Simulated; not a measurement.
Structure search for EuH4

All numbers below come from an electronic-structure code, DFT PBE, scalar-relativistic, plane waves, PAW. All cells share a 420 eV cutoff and Γ-centred k meshes spaced at most about 0.3 Å⁻¹ (about 0.25 or finer for metals, 2π included). Spin is collinear.

Formation energies are uncorrected and refer to the elements' standard structures at the same level (H₂ as a molecule).

Temperature and zero-point effects are left out. Larger cells and other orderings weren't all tried, so the list isn't exhaustive. For metals, differences of a few meV/atom aren't resolved. With hydrogen, zero-point motion can shift formation energies by some tens of meV/atom. The 4f shell of Eu is treated without a Hubbard U, which places its levels poorly. Another magnetic order may lie lower.

Invented guesses were relaxed alike, and ends that match in structure, energy and magnetic state were merged. ΔE counts from the first row. Coordination counts H atoms around Eu (those within 1.25 times the shortest such distance or 1.15 times the sum of covalent radii; a plus sign parts nearer from farther groups). The ends were matched against large subsets of the Crystallography Open Database and the Materials Project, so a missing match doesn't prove that a structure is unreported.

```tsv
#	reached from	type and space group	atoms	Å³/atom	coordination	ΔE (meV/atom)	gap on mesh (eV)	moments	in databases	checks
1	BaGa4 type (I4/mmm)	I4/mmm (No. 139)	5	9.5	Eu 18	0	0.00	parallel, 6.6 μB	no match	no imaginary mode at Γ (other wave vectors untested)
2	HoAu4 type (I4/m), changed on relaxing	I4/mmm (No. 139)	5	8.2	Eu 16	149	0.00	parallel, 6.3 μB	no match	-
3	random cell	P-6m2 (No. 187)	5	8.8	Eu 3+12	625	0.00	parallel, 6.2 μB	no match	-
4	SiF4 type (I-43m), changed on relaxing	Im-3m (No. 229)	5	12.8	Eu 8	650	0.00	parallel, 6.1 μB	no match	-
5	random cell	P6/mmm (No. 191)	5	14.7	Eu 8	656	0.00	parallel, 6.1 μB	no match	-
6	PbF4 type (I4/mmm)	I4/mmm (No. 139)	5	11.3	Eu 4+2	692	0.00	parallel, 6.0 μB	no match	-
7	random cell	P6/mmm (No. 191)	5	9.0	Eu 2	803	0.00	parallel, 6.1 μB	no match	-
```

The lowest: Space group I4/mmm (No. 139), tetragonal, a = 3.911 Å, c = 6.181 Å. Eu has 8 H at 2.49 Å and 10 H at 2.70–2.79 Å; H on a site of symmetry 4mm has 1 H at 0.79 Å, 4 H at 2.27 Å, 5 Eu at 2.70–2.79 Å and 4 H at 2.75 Å; H on a site of symmetry -4m2 has 4 H at 2.27 Å, 4 Eu at 2.49 Å and 8 H at 2.75–2.77 Å. Its energy over the elements is −0.27 eV/atom. It lies below the elements, which doesn't yet make it stable against other compounds or structures. An observed structure of this formula, if there is one, may be missing.

```
Eu H
1.0
    -1.95547    1.95547    3.09026
     1.95547   -1.95547    3.09026
     1.95547    1.95547   -3.09026
Eu H
1 4
Direct
  0.00000 0.00000 0.00000
  0.56375 0.56375 0.00000
  0.25000 0.75000 0.50000
  0.75000 0.25000 0.50000
  0.43625 0.43625 0.00000
```

The second: Space group I4/mmm (No. 139), tetragonal, a = 4.455 Å, c = 4.139 Å. Eu has 8 H at 2.32 Å and 8 H at 2.52 Å; H has 2 H at 1.50 Å, 1 H at 2.12 Å, 2 Eu at 2.32 Å, 1 H at 2.34 Å and 2 Eu at 2.52 Å. Counting H atoms around Eu, the first has Eu 18 and the second has Eu 16. The first holds H–H pairs as short as in free H₂ molecules (shortest 0.79 Å); in the second the shortest H–H distance is 1.50 Å. Shaken at random and relaxed again, row 1 came back. Cells without such a test can be saddle points. Some structure types and database cells were kept out of the candidates from the start, so a known form may be missing.
